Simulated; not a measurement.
Runs of the program on ZrB. The structure is orthorhombic, space group Pmm2 (No. 25). Conventional cell: a = 3.306 Å, b = 3.355 Å, c = 2.943 Å, α = 90.00°, β = 90.00°, γ = 90.00°. Around Zr (site symmetry mm2) lie 8 B at 2.60 to 2.99 Å and 2 Zr at 2.94 Å. B (site symmetry mm2) is surrounded by 8 Zr at 2.60 to 2.99 Å and 2 B at 2.94 Å. The cell was built by a generator and needn't be a form met in nature.

| task | level | cell | smearing | gap on the mesh (eV) | pressure (GPa) | relaxed volume (Å³/atom) | largest force (eV/Å) |
| --- | --- | --- | --- | --- | --- | --- | --- |
| relaxation of cell and atoms | BLYP+D3(BJ) | relaxed | fermi-dirac 0.05 eV | none | 0.0 | 13.27 | - |
| single point | PBE | as given | gaussian 0.03 eV | none | -16.2 | - | 0.21 |
| relaxation of cell and atoms | BLYP+D4 | relaxed | fermi-dirac 0.05 eV | none | 0.0 | (a) | - |
| single point | PBE | as given | gaussian 0.029 eV | none | -16.2 | - | 0.21 |

Alike in all rows: potentials or basis built-in PAW; no spin polarisation; k mesh 8 × 8 × 9; cutoff (eV) 420.

Estimate the missing entries.

(a) 13.66.

Caveats: the volume moved by over 15 % (some runs); the plane-wave basis is chosen anew once the cell has moved, so the energies of steps on either side of that aren't comparable (some runs); pairwise dispersion overbinds metals, which lowers pressure and volume (some runs); the PAW data sets come from PBE, with cores solved anew for the run's functional, which leaves a small shift of forces and pressure (some runs); so large a pressure means that the cell lies far from this level's equilibrium, or that cutoff or potentials fall short (some runs).

A k mesh can miss the band edges, and the runs leave out spin-orbit coupling on Zr.

A gap of «none» marks a metal or a gap under the smearing width.

Wall times with 2 atoms in the input: PBE single point (2 runs), 6 to 6.4 s each; BLYP+D3(BJ) cell relaxation, 71 s; BLYP+D4 cell relaxation, 78 s. They ran on 2 threads of Intel Xeon at 2.5 GHz (Skylake/Cascade Lake). Launch command: `dft run input.yaml --threads 2 --pin off --max-ram 5632MiB --backend cpu --events-out ev --progress --plain --runs-dir out`. This isn't a like-for-like benchmark. The hosts were shared, so the times are rough. The program was a development build.
